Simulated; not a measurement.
A single layer of LaSeCl after relaxation:

```yaml
crystal:
  lattice:
    - [4.39483, 0.00000, 0.00000]
    - [-2.19742, 3.80604, 0.00000]
    - [0.00000, 0.00000, 32.00000]
  periodic: [true, true, false]
  atoms:
    - { symbol: La, position: [0.00000, 0.00000, 0.50224] }
    - { symbol: Se, position: [0.33333, 0.66667, 0.54514] }
    - { symbol: Cl, position: [0.66667, 0.33333, 0.45262] }
```

The calculation used DFT PBE+D3(BJ), scalar-relativistic, plane waves, PAW. Plane waves to 420 eV, a k mesh through Γ of 6×6×1 on the computed 3-atom cell and Gaussian smearing (0.02 eV); no spin polarisation. No periodic images along c.

```json
{
  "Band gap on the sampled k points": "3.19 eV",
  "Least direct gap": "3.23 eV",
  "Ionisation potential from the Kohn-Sham band edge": "7.08 eV (top face), 6.08 eV (bottom face)",
  "Electron affinity from the Kohn-Sham band edge": "3.90 eV (top face), 2.89 eV (bottom face)",
  "Bader charges (e)": "La1 1.84, Se2 -1.09, Cl3 -0.75"
}
```

Spin-orbit coupling is left out, which matters for the bands of heavy elements. Empty f levels come out too low without a Hubbard U and can form the conduction band's edge or flat bands above it. The sheet is a generated trial structure of the 1T type, which may not exist.

Time and hardware: the PBE+D3(BJ) single point behind this (3 atoms in its input) needed 37 s on 2 threads of Arm Neoverse V1, with a peak memory of 0.77 GiB. Launch command: `dft run input.yaml --threads 2 --pin off --max-ram 5632MiB --backend cpu --events-out ev --progress --plain --runs-dir out`. The host was shared with other jobs. The program was a development build.
